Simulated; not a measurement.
What DFT gives for LaCuSeO

```
CELL_PARAMETERS angstrom
4.13269 0.00000 0.00000
0.00000 4.13269 0.00000
0.00000 0.00000 8.80822
ATOMIC_POSITIONS crystal
O 0.25000 0.75000 0.00000
O 0.75000 0.25000 0.00000
Se 0.25000 0.25000 0.66100
Se 0.75000 0.75000 0.33900
La 0.25000 0.25000 0.14780
La 0.75000 0.75000 0.85220
Cu 0.25000 0.75000 0.50000
Cu 0.75000 0.25000 0.50000
```

The numbers come from plane-wave PAW DFT: PBEsol, no spin polarisation, 420 eV, 6×6×3 Γ-centred k points, fermi-dirac occupations (width 0.0757 eV). Nothing was relaxed.

Contacts: O–La at 2.44 Å: least valence density 0.40 e/Å³ and ELF 0.21 there. Se–Cu at 2.51 Å: least valence density 0.37 e/Å³ and ELF 0.23 there. Cu–Cu at 2.92 Å: least valence density 0.16 e/Å³ and ELF 0.17 there. Both are smooth PAW fields, read partly inside the augmentation spheres.
Electronic structure: The gap is 1.30 eV, direct at the points sampled. A semilocal functional usually gives too small a gap.
Forces: The largest is on La5 (and as large on other atoms): 1.50 eV/Å, components (0.00, 0.00, -1.50). It makes 58° with the line to a nearest neighbour, O1 at 2.44 Å.
Band edges: Within 0.7 eV of the edges, the states project mainly on Se p (45 %) and Cu d (42 %) below the gap and on La d (29 %), La f (27 %) and Cu s (15 %) above it.
Charges: Bader charges in e: La +1.95, Cu +0.26, Se -0.92, O -1.30. In the mean La gives up most and O takes most.

Origin: a known structure type with other elements, at an estimated volume, so it need not be a known compound. Caveats: atoms or cell far from equilibrium; f levels without a U or exact exchange are poorly placed.

Cost: the run behind this (8 atoms in its input) took 76 s (wall time) on one thread (processor not recorded). The program was a development build.
